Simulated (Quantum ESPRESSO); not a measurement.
# HfO2 (Fm-3m): zone-centre phonons, part 4 of 5

Aim: the zone-centre modes of HfO2 (Fm-3m).

Quantum ESPRESSO 7.5; DFT PBEsol, scalar-relativistic, plane waves, PseudoDojo norm-conserving pseudopotentials.

So far. Step 5 (Zone-centre response): The acoustic modes at Γ come out as far as 1.8 cm⁻¹ from zero, where they should vanish, a small numerical error; the Born charges miss their sum rule by 5.0e-4 e, which is good. Step 6 (Zone-centre analysis): The rule moves no optical mode by more than 0.1 cm⁻¹.

## Step 9: Modes along a direction of q (1 0 0)

A longitudinal polar mode sets up a macroscopic field that stiffens it; the term hangs on the direction from which q goes to zero.

The input, dynmat.in:

```
&INPUT
  fildyn = 'g.dyn'
  asr    = 'simple'
  fileig = 'dynmat.eig'
  q(1)   = 1.0
  q(2)   = 0.0
  q(3)   = 0.0
/
```

The run is started by

```console
$ dynmat.x -in dynmat.in > dynmat.out
```

Output:

```text
[banner, memory and clock lines left out]
Program DYNMAT v.7.5

     Reading Dynamical Matrix from file g.dyn
     ...Force constants read
     ...epsilon and Z* read

     Polarizability (A^3 units)
     multiply by 0.414988 for Clausius-Mossotti correction
        10.654501   -0.000000   -0.000000
        -0.000000   10.654501    0.000000
        -0.000000    0.000000   10.654501

     IR activities are in (D/A)^2/amu units

# mode   [cm-1]    [THz]      IR
    1     -0.00   -0.0000    0.0000
    2      0.00    0.0000    0.0000
    3      0.00    0.0000    0.0000
    4    236.94    7.1033   25.8987
    5    236.94    7.1033   25.8987
    6    585.74   17.5601    0.0000
    7    585.74   17.5601    0.0000
    8    585.74   17.5601    0.0000
    9    624.34   18.7174   25.8987

[end of the log left out, with the tail of the file of modes that dynmat.x writes under the same name]
```

The job ended after 0.45 s (1 thread of Arm Neoverse V2, shared host).

Numbers from this step:

```yaml
highest_mode_moved_by_the_lo_to_term: 624.3 cm⁻¹
```

Zone-centre frequencies as printed; negative means imaginary. Modes:

```csv
mode,frequency (cm⁻¹)
1,0
2,0
3,0
4,236.9
5,236.9
6,585.7
7,585.7
8,585.7
9,624.3
```

The field moves one mode, from 237 to 624 cm⁻¹; the others stay.

## Step 10: Self-consistent run for the response, volume × 0.94

Bonds stiffen under compression, so frequencies follow the volume; the atoms are not relaxed anew.

The input, scf.in:

```
&CONTROL
  calculation = 'scf'
  prefix      = 'x'
  outdir      = './tmp'
  pseudo_dir  = './pseudo'
  tprnfor     = .true.
  tstress     = .true.
/
&SYSTEM
  ibrav       = 0
  nat         = 3
  ntyp        = 2
  ecutwfc     = 92.0
  occupations = 'fixed'
  nbnd        = 14
/
&ELECTRONS
  conv_thr         = 1.0d-12
  mixing_beta      = 0.7
  electron_maxstep = 100
/
ATOMIC_SPECIES
 Hf    178.4900  Hf.upf
 O      15.9990  O.upf
CELL_PARAMETERS angstrom
    -2.459595711    0.000000000    2.459595711
     0.000000000    2.459595711    2.459595711
    -2.459595711    2.459595711    0.000000000
ATOMIC_POSITIONS crystal
 Hf     0.000000000   0.000000000   0.000000000
 O      0.750000000   0.750000000   0.750000000
 O      0.250000000   0.250000000   0.250000000
K_POINTS automatic
 8 8 8 0 0 0
```

The run is started by

```console
$ OMP_NUM_THREADS=1 mpirun -n 4 pw.x -nk 4 -in scf.in > scf.out
```

Output:

```text
[banners, grids, parts of the stress and lines that vanish by symmetry left out]
[banner, memory and clock lines left out]
Program PWSCF v.7.5

[...]
kinetic-energy cutoff     =      92.0000  Ry
     charge density cutoff     =     368.0000  Ry
     scf convergence threshold =      1.0E-12
[...]
Exchange-correlation= PBESOL
                           (   1   4  10   8   0   0   0)
[...]
48 Sym. Ops., with inversion, found
[...]
number of k points=    29
[...]
End of self-consistent calculation
[...]
highest occupied, lowest unoccupied level (ev):    13.7829   17.7213
!    total energy              =    -179.15263411 Ry
[...]
convergence has been achieved in  15 iterations
[...]
atom    1 type  1   force =     0.00000000    0.00000000    0.00000000
     atom    2 type  2   force =     0.00000000   -0.00000000    0.00000000
     atom    3 type  2   force =    -0.00000000    0.00000000   -0.00000000
     Total force =     0.000000     Total SCF correction =     0.000000
[...]
total   stress  (Ry/bohr**3)                   (kbar)     P=      189.24
[...]
XML data file, charge density, pseudopotentials, collected wavefunctions
```

The job ended after 13 s (4 MPI ranks; 52 s of CPU time).

Numbers from this step:

* volume per atom: 9.920 Å³
* pressure: 18.92 GPa
* gap on the k-mesh: 3.938 eV

## Step 11: Zone-centre response, volume × 0.94

It starts from a fresh copy of the ground state of step 10.

The input, ph.in:

```
phonons
&INPUTPH
  prefix = 'x'
  outdir = './tmp'
  fildyn = 's.dyn'
  tr2_ph = 1.0d-18
  epsil  = .true.
/
0.000000000000 0.000000000000 0.000000000000
```

The run is started by

```console
$ OMP_NUM_THREADS=1 mpirun -n 4 ph.x -nk 4 -in ph.in > ph.out
```

Output:

```text
[banners, grids, parts of the stress and lines that vanish by symmetry left out]
[banner, memory and clock lines left out]
Program PHONON v.7.5

     ./tmp/x.save/

     IMPORTANT: XC functional enforced from input :
     Exchange-correlation= PBESOL
                           (   1   4  10   8   0   0   0)
     Any further DFT definition will be discarded
     Please, verify this is what you really want

     G-vector sticks info

     Reading collected, re-writing distributed wavefunctions in ./tmp/

     Number and degeneracy of irreps per q-point
       N         xq(1)         xq(2)         xq(3)   N irreps
       1   0.000000000   0.000000000   0.000000000       3
        3   3   3

     Calculation of q =    0.0000000   0.0000000   0.0000000

     phonons

     bravais-lattice index     =            0
     lattice parameter (alat)  =       6.5732  a.u.
     unit-cell volume          =     200.8250 (a.u.)^3
     number of atoms/cell      =            3
     number of atomic types    =            2
     kinetic-energy cut-off    =      92.0000  Ry
     charge density cut-off    =     368.0000  Ry
     convergence threshold     =      1.0E-18
     beta                      =       0.7000
     number of iterations used =            4
     Exchange-correlation= PBESOL
                           (   1   4  10   8   0   0   0)

     celldm(1)=    6.57321  celldm(2)=    0.00000  celldm(3)=    0.00000
     celldm(4)=    0.00000  celldm(5)=    0.00000  celldm(6)=    0.00000

     crystal axes: (cart. coord. in units of alat)
               a(1) = ( -0.7071  0.0000  0.7071 )
               a(2) = (  0.0000  0.7071  0.7071 )
               a(3) = ( -0.7071  0.7071  0.0000 )

     reciprocal axes: (cart. coord. in units 2 pi/alat)
               b(1) = ( -0.7071 -0.7071  0.7071 )
               b(2) = (  0.7071  0.7071  0.7071 )
               b(3) = ( -0.7071  0.7071 -0.7071 )

     Atoms inside the unit cell:

     Cartesian axes

     site n.  atom      mass           positions (alat units)
        1  Hf    178.4900   tau(    1) = (    0.00000    0.00000    0.00000  )
        2  O      15.9990   tau(    2) = (   -1.06066    1.06066    1.06066  )
        3  O      15.9990   tau(    3) = (   -0.35355    0.35355    0.35355  )

     Computing dynamical matrix for
                    q = (   0.0000000   0.0000000   0.0000000 )

     49 Sym.Ops. (with q -> -q+G )

     G cutoff =  402.7572  (  23973 G-vectors)     FFT grid: ( 45, 45, 45)
     number of k points=    29
                       cart. coord. in units 2pi/alat
        k(    1) = (   0.0000000   0.0000000   0.0000000), wk =   0.0039062
        k(    2) = (  -0.0883883   0.0883883  -0.0883883), wk =   0.0312500
        k(    3) = (  -0.1767767   0.1767767  -0.1767767), wk =   0.0312500
        [... further k-points left out ...]

     PseudoPot. # 1 for Hf read from file:
     ./pseudo/Hf.upf
     Pseudo is Norm-conserving + core correction, Zval = 12.0
     Using radial grid of 1656 points,  8 beta functions with:
                l(1) =   0
                l(2) =   0
                l(3) =   1
                l(4) =   1
                l(5) =   2
                l(6) =   2
                l(7) =   3
                l(8) =   3

     PseudoPot. # 2 for O  read from file:
     ./pseudo/O.upf
     Pseudo is Norm-conserving + core correction, Zval =  6.0
     Using radial grid of  936 points,  5 beta functions with:
                l(1) =   0
                l(2) =   0
                l(3) =   1
                l(4) =   1
                l(5) =   2

     Mode symmetry, O_h (m-3m)  point group:

     Electric field:
     Dielectric constant
     Born effective charges as d Force / d E

     Atomic displacements:
     There are    3 irreducible representations

     Representation     1      3 modes -  To be done

     Representation     2      3 modes -  To be done

     Representation     3      3 modes -  To be done

     Alpha used in Ewald sum =   2.8000

     Electric Fields Calculation

      iter #   1   av.it.:   7.6
      thresh= 1.000E-02 alpha_mix =  0.700 |ddv_scf|^2 =  1.905E-08

      iter #   2   av.it.:  14.4
      thresh= 1.380E-05 alpha_mix =  0.700 |ddv_scf|^2 =  5.794E-10

      iter #   3   av.it.:  14.4
      thresh= 2.407E-06 alpha_mix =  0.700 |ddv_scf|^2 =  4.530E-11

      iter #   4   av.it.:  14.3
      thresh= 6.730E-07 alpha_mix =  0.700 |ddv_scf|^2 =  2.005E-12

      iter #   5   av.it.:  13.8
      thresh= 1.416E-07 alpha_mix =  0.700 |ddv_scf|^2 =  4.201E-14

      iter #   6   av.it.:  14.4
      thresh= 2.050E-08 alpha_mix =  0.700 |ddv_scf|^2 =  9.330E-17

      iter #   7   av.it.:  14.1
      thresh= 9.659E-10 alpha_mix =  0.700 |ddv_scf|^2 =  7.711E-18

      iter #   8   av.it.:  14.0
      thresh= 2.777E-10 alpha_mix =  0.700 |ddv_scf|^2 =  4.976E-20

     End of electric fields calculation

          Dielectric constant in cartesian axis

          (       5.205459910       0.000000000       0.000000000 )
          (       0.000000000       5.205459910      -0.000000000 )
          (       0.000000000      -0.000000000       5.205459910 )

          Effective charges (d Force / dE) in cartesian axis without acoustic sum rule applied (asr)

           atom    1  Hf    Mean Z*:        5.54963
      Ex  (        5.54963       -0.00000       -0.00000 )
      Ey  (       -0.00000        5.54963       -0.00000 )
      Ez  (       -0.00000       -0.00000        5.54963 )
           atom    2  O     Mean Z*:       -2.77457
      Ex  (       -2.77457        0.00000        0.00000 )
      Ey  (       -0.00000       -2.77457       -0.00000 )
      Ez  (        0.00000       -0.00000       -2.77457 )
           atom    3  O     Mean Z*:       -2.77457
      Ex  (       -2.77457        0.00000        0.00000 )
      Ey  (       -0.00000       -2.77457       -0.00000 )
      Ez  (        0.00000       -0.00000       -2.77457 )

          Effective charges Sum: Mean:        0.00049
              0.00049       -0.00000        0.00000
             -0.00000        0.00049       -0.00000
              0.00000       -0.00000        0.00049

          Effective charges (d Force / dE) in cartesian axis with asr applied:
           atom    1  Hf    Mean Z*:        5.54947
      E*x (        5.54947       -0.00000       -0.00000 )
      E*y (       -0.00000        5.54947        0.00000 )
      E*z (       -0.00000        0.00000        5.54947 )
           atom    2  O     Mean Z*:       -2.77473
      E*x (       -2.77473        0.00000        0.00000 )
      E*y (        0.00000       -2.77473        0.00000 )
      E*z (        0.00000        0.00000       -2.77473 )
           atom    3  O     Mean Z*:       -2.77473
      E*x (       -2.77473        0.00000        0.00000 )
      E*y (        0.00000       -2.77473       -0.00000 )
      E*z (        0.00000       -0.00000       -2.77473 )

     Representation #   1 modes #   1   2   3

     Self-consistent Calculation

      iter #   1   av.it.:   8.3
      thresh= 1.000E-02 alpha_mix =  0.700 |ddv_scf|^2 =  7.865E-07

      iter #   2   av.it.:  14.7
      thresh= 8.868E-05 alpha_mix =  0.700 |ddv_scf|^2 =  2.273E-08

      iter #   3   av.it.:  14.5
      thresh= 1.508E-05 alpha_mix =  0.700 |ddv_scf|^2 =  4.826E-11

      iter #   4   av.it.:  14.6
      thresh= 6.947E-07 alpha_mix =  0.700 |ddv_scf|^2 =  3.454E-13

      iter #   5   av.it.:  14.6
      thresh= 5.877E-08 alpha_mix =  0.700 |ddv_scf|^2 =  2.165E-15

      iter #   6   av.it.:  14.6
      thresh= 4.652E-09 alpha_mix =  0.700 |ddv_scf|^2 =  3.667E-17

[...]
End of self-consistent calculation

     Convergence has been achieved

     Representation #   2 modes #   4   5   6

     Self-consistent Calculation

[...]
End of self-consistent calculation

     Convergence has been achieved

     Representation #   3 modes #   7   8   9

     Self-consistent Calculation

[...]
iter #   2   av.it.:  14.8
      thresh= 8.609E-05 alpha_mix =  0.700 |ddv_scf|^2 =  3.461E-08

      iter #   3   av.it.:  14.7
      thresh= 1.860E-05 alpha_mix =  0.700 |ddv_scf|^2 =  3.243E-10

      iter #   4   av.it.:  14.4
      thresh= 1.801E-06 alpha_mix =  0.700 |ddv_scf|^2 =  1.681E-12

      iter #   5   av.it.:  14.0
      thresh= 1.297E-07 alpha_mix =  0.700 |ddv_scf|^2 =  4.354E-14

      iter #   6   av.it.:  14.2
      thresh= 2.087E-08 alpha_mix =  0.700 |ddv_scf|^2 =  4.456E-16

      iter #   7   av.it.:  14.4
      thresh= 2.111E-09 alpha_mix =  0.700 |ddv_scf|^2 =  1.631E-17

      iter #   8   av.it.:  14.7
      thresh= 4.039E-10 alpha_mix =  0.700 |ddv_scf|^2 =  1.643E-19

     End of self-consistent calculation

     Convergence has been achieved

     Number of q in the star =    1
     List of q in the star:
          1   0.000000000   0.000000000   0.000000000

          Dielectric constant in cartesian axis

          (       5.205459910       0.000000000       0.000000000 )
          (       0.000000000       5.205459910      -0.000000000 )
          (       0.000000000      -0.000000000       5.205459910 )

          Effective charges (d Force / dE) in cartesian axis without acoustic sum rule applied (asr)

           atom    1  Hf    Mean Z*:        5.54963
      Ex  (        5.54963       -0.00000       -0.00000 )
      Ey  (       -0.00000        5.54963       -0.00000 )
      Ez  (       -0.00000       -0.00000        5.54963 )
           atom    2  O     Mean Z*:       -2.77457
      Ex  (       -2.77457        0.00000        0.00000 )
      Ey  (       -0.00000       -2.77457       -0.00000 )
      Ez  (        0.00000       -0.00000       -2.77457 )
           atom    3  O     Mean Z*:       -2.77457
      Ex  (       -2.77457        0.00000        0.00000 )
      Ey  (       -0.00000       -2.77457       -0.00000 )
      Ez  (        0.00000       -0.00000       -2.77457 )

          Effective charges Sum: Mean:        0.00049
              0.00049       -0.00000        0.00000
             -0.00000        0.00049       -0.00000
              0.00000       -0.00000        0.00049

          Effective charges (d Force / dE) in cartesian axis with asr applied:
           atom    1  Hf    Mean Z*:        5.54947
      E*x (        5.54947       -0.00000       -0.00000 )
      E*y (       -0.00000        5.54947        0.00000 )
      E*z (       -0.00000        0.00000        5.54947 )
           atom    2  O     Mean Z*:       -2.77473
      E*x (       -2.77473        0.00000        0.00000 )
      E*y (        0.00000       -2.77473        0.00000 )
      E*z (        0.00000        0.00000       -2.77473 )
           atom    3  O     Mean Z*:       -2.77473
      E*x (       -2.77473        0.00000        0.00000 )
      E*y (        0.00000       -2.77473       -0.00000 )
      E*z (        0.00000       -0.00000       -2.77473 )

     Diagonalizing the dynamical matrix

     q = (    0.000000000   0.000000000   0.000000000 )

 **************************************************************************
     freq (    1) =      -0.043576 [THz] =      -1.453542 [cm-1]
     freq (    2) =      -0.043576 [THz] =      -1.453542 [cm-1]
     freq (    3) =      -0.043576 [THz] =      -1.453542 [cm-1]
     freq (    4) =       8.977269 [THz] =     299.449452 [cm-1]
     freq (    5) =       8.977269 [THz] =     299.449452 [cm-1]
     freq (    6) =       8.977269 [THz] =     299.449452 [cm-1]
     freq (    7) =      19.263720 [THz] =     642.568522 [cm-1]
     freq (    8) =      19.263720 [THz] =     642.568522 [cm-1]
     freq (    9) =      19.263720 [THz] =     642.568522 [cm-1]
 **************************************************************************

     Mode symmetry, O_h (m-3m)  point group:

     freq (   1-   3) =         -1.5  [cm-1]   --> T_1u G_15  G_4- I
     freq (   4-   6) =        299.4  [cm-1]   --> T_1u G_15  G_4- I
     freq (   7-   9) =        642.6  [cm-1]   --> T_2g G_25' G_5+ R
```

Wall time 3.9 min (4 MPI ranks); 16 min of CPU time.

Numbers from this step:

```yaml
miss_of_the_charge_sum_rule: 4.90e-4 e
largest_acoustic_frequency_at_the_zone_centre_before_the_sum_rule: -1.45 cm⁻¹
highest_optical_zone_centre_mode_no_lo_to_term: 642.6 cm⁻¹
lowest_optical_zone_centre_mode: 299.4 cm⁻¹
mean_high_frequency_dielectric_constant: 5.205
largest_born_charge_in_size_third_of_the_trace: 5.550 e
```

Born charge (rows field, columns displacement), before the sum rule (e), principal values of the symmetric part by kind of site:

```csv
atom,atoms with these values,low,middle,high,mean
Hf1,1,5.55,5.55,5.55,5.55
O2,2,-2.77,-2.77,-2.77,-2.77
```

In full for Hf1:

```
5.55 0.00 0.00
0.00 5.55 0.00
0.00 0.00 5.55
```

High-frequency dielectric tensor:

```
5.21 0.00 0.00
0.00 5.21 0.00
0.00 0.00 5.21
```

The highest optical mode without the LO-TO term lies at 642.6 cm⁻¹, and the lowest at 299.4 cm⁻¹.

## Step 12: Self-consistent run for the response, volume × 0.97

scf.in: that of step 10 with these lines changed.

```diff
@@ -25,5 +25,5 @@
 CELL_PARAMETERS angstrom
-    -2.459595711    0.000000000    2.459595711
-     0.000000000    2.459595711    2.459595711
-    -2.459595711    2.459595711    0.000000000
+    -2.485488095    0.000000000    2.485488095
+     0.000000000    2.485488095    2.485488095
+    -2.485488095    2.485488095    0.000000000
 ATOMIC_POSITIONS crystal
```

The run is started by

```console
$ OMP_NUM_THREADS=1 mpirun -n 4 pw.x -nk 4 -in scf.in > scf.out
```

Output:

```text
[banners, grids, parts of the stress and lines that vanish by symmetry left out]
[banner, memory and clock lines left out]
Program PWSCF v.7.5

[...]
kinetic-energy cutoff     =      92.0000  Ry
     charge density cutoff     =     368.0000  Ry
     scf convergence threshold =      1.0E-12
[...]
Exchange-correlation= PBESOL
                           (   1   4  10   8   0   0   0)
[...]
48 Sym. Ops., with inversion, found
[...]
number of k points=    29
[...]
End of self-consistent calculation
[...]
highest occupied, lowest unoccupied level (ev):    13.2258   17.0850
!    total energy              =    -179.15860120 Ry
[...]
convergence has been achieved in  19 iterations
[...]
atom    1 type  1   force =     0.00000000   -0.00000000    0.00000000
     atom    2 type  2   force =     0.00000000    0.00000000    0.00000000
     atom    3 type  2   force =    -0.00000000   -0.00000000    0.00000000
     Total force =     0.000000     Total SCF correction =     0.000000
[...]
total   stress  (Ry/bohr**3)                   (kbar)     P=       87.17
[...]
XML data file, charge density, pseudopotentials, collected wavefunctions
```

Wall time 15 s (4 MPI ranks); 60 s of CPU time.

Read from the output:

- volume per atom: 10.24 Å³
- pressure: 8.717 GPa
- gap on the k-mesh: 3.859 eV

(Part 4 of 5 ends here.)

[Host names and launcher messages were left out of these logs when they were recorded.]

[Logs are printed without paths, hosts, clocks, repeated set-up lines and the standing remarks that a program may print on its own settings, such as how far it seeks lower states.]

[Hosts, paths, dates, database ids (printed as entryN), source tags and the programs' standing remarks are cut or masked in the printed files.]
